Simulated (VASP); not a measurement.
Write the native input for VASP 6.6.1 that does the following.

* Task: single point
* Functional: PBE
* Potentials or basis: VASP PAW PBE potentials, release 64 (Rb_sv, Cl)
* Cutoff: 520 eV
* k mesh: 6 × 6 × 6
* Occupations: gaussian, width 0.02 eV
* Spin: no spin polarisation
* Dipole correction: no
* Further INCAR settings: ALGO = Normal; EDIFF = 1e-07; NBANDS = 15

The structure of RbCl lies in POSCAR:

```
RbCl
1.0
    4.0029260536      0.0000000000      0.0000000000
    0.0000000000      4.0029260536      0.0000000000
    0.0000000000      0.0000000000      4.0029260536
Rb Cl
1 1
Direct
    0.5000000000      0.5000000000      0.5000000000
    0.0000000000      0.0000000000      0.0000000000
```

The cell was built by a generator and needn't be a form met in nature.

These files were run (other wordings do the same):

INCAR

```
ALGO = Normal
EDIFF = 1E-7
ENCUT = 520
GGA = PE
ISIF = 2
ISMEAR = 0
LASPH = T
LCHARG = F
LREAL = F
LWAVE = F
NBANDS = 15
NELM = 100
PREC = Accurate
SIGMA = 0.02
```

KPOINTS

```
k-points
0
Gamma
  6 6 6
```

Potentials or basis: VASP PAW PBE potentials, release 64 (Rb_sv, Cl).

Command:

```console
$ cat potpaw_PBE.64/Rb_sv/POTCAR potpaw_PBE.64/Cl/POTCAR > POTCAR
$ mpirun -np 1 vasp_std > vasp.out
```

Results of the run:

```yaml
Pressure: 0.0 GPa
Band_gap_on_the_k_mesh: 4.75 eV, indirect (least direct gap 4.85 eV)
```

It took 11 s on 1 thread of Intel(R) Xeon(R) Platinum 8488C (Sapphire Rapids), with other jobs on the host, peak memory 0.17 GiB.
